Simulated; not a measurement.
GeSb4Se: competing structures

All numbers below come from an electronic-structure code, DFT PBE, scalar-relativistic, plane waves, PAW. All cells share a 420 eV cutoff and Γ-centred k meshes spaced at most about 0.3 Å⁻¹ (about 0.25 or finer for metals, 2π included). No spin polarisation.

Energies over the elements count from the elements' standard structures at the same level, with no fitted energy shifts.

Temperature and zero-point effects are left out. Only the structures computed here compete, so a lower one can exist. The k mesh leaves some 4 meV/atom of noise in the energy of each metallic cell. Spin–orbit coupling, which can matter for Sb, is left out. The reference form of Se is held partly by dispersion forces, which this level lacks.

Invented guesses were relaxed alike, and ends that match in structure were merged. ΔE counts from the first row. Coordination counts Ge or Sb atoms around Se (for each partner element, those within 1.25 times its shortest distance or 1.15 times the sum of covalent radii, where it is the nearest in units of that sum or under 1.3; a plus sign parts groups by distance over the sum of covalent radii; the shortest distance is added where it exceeds 1.18 times the sum of covalent radii). The ends were matched against large subsets of the Crystallography Open Database and the Materials Project, so a missing match doesn't prove that a structure is unreported.

```tsv
#	reached from	type and space group	atoms	Å³/atom	coordination	ΔE (meV/atom)	gap on mesh (eV)	in databases
1	ZrTaB4 type (P6/mmm)	P6/mmm (No. 191)	6	25.5	Se 2 from 3.1 Å	0	0.00	no match
2	TbCeO4 type (P4/mmm)	P4/mmm (No. 123)	6	29.3	Se 8 from 3.2 Å	46	0.00	no match
3	TmAlCu4 type (P-6m2)	P-6m2 (No. 187)	6	28.2	Se 3+12 from 3.4 Å	160	0.00	no match
4	CrMoO4 type (Cmmm)	Cmmm (No. 65)	6	30.9	Se 6	258	0.00	no match
5	SmCu4Ag type (F-43m)	F-43m (No. 216)	6	27.7	Se 12 from 3.6 Å	268	0.00	no match
6	PrFeCo4 type (P-6m2)	P-6m2 (No. 187)	6	28.8	Se 9 from 3.2 Å	277	0.00	no match
```

The lowest: Space group P6/mmm (No. 191), hexagonal, a = 5.361 Å, c = 6.154 Å. Around Ge lie 2 Se at 3.08 Å and 12 Sb at 3.46 Å; Sb has 5 Sb at 3.07–3.10 Å, 3 Ge at 3.46 Å and 3 Se at 3.46 Å; Se is surrounded by 2 Ge at 3.08 Å and 12 Sb at 3.46 Å. Its energy over the elements is +0.24 eV/atom. The separate elements lie lower, so it is unstable against them. An observed structure of this formula, if there is one, may be missing.

```
CELL_PARAMETERS angstrom
5.36117 0.00000 0.00000
-2.68058 4.64291 0.00000
0.00000 0.00000 6.15439
ATOMIC_POSITIONS crystal
Ge 0.00000 0.00000 0.50000
Sb 0.33333 0.66667 0.74980
Sb 0.33333 0.66667 0.25020
Sb 0.66667 0.33333 0.74980
Sb 0.66667 0.33333 0.25020
Se 0.00000 0.00000 0.00000
```

The second: Space group P4/mmm (No. 123), tetragonal, a = 4.431 Å, c = 8.968 Å. Ge is surrounded by 8 Sb at 3.09 Å; Sb is surrounded by 2 Ge at 3.09 Å, 4 Sb at 3.13 Å and 2 Se at 3.22 Å; Se has 8 Sb at 3.22 Å. Counting Ge or Sb atoms around Se, the first has Se 2 from 3.1 Å and the second has Se 8 from 3.2 Å. Cells relaxed within their symmetry can be saddle points.

Space group P4/mmm (No. 123). a = 4.431 Å, b = 4.431 Å, c = 8.968 Å, α = 90.00°, β = 90.00°, γ = 90.00°
| atom | site | symmetry | x | y | z |
| --- | --- | --- | --- | --- | --- |
| Ge | 1d | 4/mmm | 0.5000 | 0.5000 | 0.5000 |
| Sb | 4i | 2mm. | 0.5000 | 0.0000 | 0.7399 |
| Se | 1a | 4/mmm | 0.0000 | 0.0000 | 0.0000 |

Some types were kept out of the candidates beforehand, so the set may lack a known form.
